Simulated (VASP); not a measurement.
CaO: work function with PBE

Slab: CaO, a slab with vacuum.

```xyz
22
Lattice="3.4209 0.0000 0.0000 0.0000 4.8379 0.0000 0.0000 0.0000 31.1047" Properties=species:S:1:pos:R:3 pbc="T T T"
Ca    3.4209    4.8379    7.0917
Ca    1.7105    2.4190    8.6183
Ca    0.0000    0.0000   10.4316
Ca    1.7105    2.4190   12.1109
Ca    0.0000    4.8379   13.8404
Ca    1.7105    2.4190   15.5523
Ca    0.0000    0.0000   17.2642
Ca    1.7105    2.4190   18.9938
Ca    3.4209    4.8379   20.6731
Ca    1.7105    2.4190   22.4864
Ca    0.0000    4.8379   24.0130
O     0.0000    2.4190    7.1208
O     1.7105    0.0000    8.6002
O     3.4209    2.4190   10.4478
O     1.7105    0.0000   12.1005
O     0.0000    2.4190   13.8456
O     1.7105    0.0000   15.5523
O     3.4209    2.4190   17.2590
O     1.7105    0.0000   19.0042
O     0.0000    2.4190   20.6569
O     1.7105    0.0000   22.5045
O     0.0000    2.4190   23.9839
```

The cell was built by a generator and needn't be a form met in nature.

```
Program                : VASP 6.6.1
Task                   : work function
Functional             : PBE
Potentials or basis    : VASP PAW PBE potentials, release 64 (Ca_sv, O)
Cutoff                 : 520 eV
k mesh                 : 8 × 5 × 1
Occupations            : gaussian, width 0.03 eV
Spin                   : no spin polarisation
Dipole correction      : yes
Further INCAR settings : ALGO = Normal; EDIFF = 1e-07
```

- Largest force: 0.008 eV/Å
- Band gap on the k mesh: 2.21 eV, direct
- Ionisation potential of the upper face: 3.65 eV

Forces in eV/Å, atoms in the order of the input:
```
Ca   0.000  0.000  0.008
Ca   0.000  0.000  0.004
Ca   0.000  0.000  0.005
Ca   0.000  0.000 -0.002
Ca   0.000  0.000  0.006
Ca   0.000  0.000  0.000
Ca   0.000  0.000 -0.006
Ca   0.000  0.000  0.002
Ca   0.000  0.000 -0.005
Ca   0.000  0.000 -0.004
Ca   0.000  0.000 -0.008
O    0.000  0.000  0.004
O    0.000  0.000  0.008
O    0.000  0.000  0.002
O    0.000  0.000  0.003
O    0.000  0.000 -0.003
O    0.000  0.000  0.000
O    0.000  0.000  0.003
O    0.000  0.000 -0.003
O    0.000  0.000 -0.002
O    0.000  0.000 -0.008
O    0.000  0.000 -0.004
```

Levels at points of the mesh, in eV from the valence-band top:
| k point | band 85 | band 86 | band 87 | band 88 | band 89 | band 90 | band 91 | band 92 |
| --- | --- | --- | --- | --- | --- | --- | --- | --- |
| (0.00, 0.00, 0.00) | -0.41 | -0.39 | -0.02 | 0.00 | 2.21 | 2.24 | 3.21 | 3.59 |
| (0.50, 0.00, 0.00) | -0.46 | -0.44 | -0.26 | -0.24 | 3.16 | 3.24 | 3.48 | 3.60 |

Run time: 3.6 min on 8 MPI ranks on AMD EPYC 9R45 (Zen 5), on a shared host, peak memory 0.87 GiB a rank.
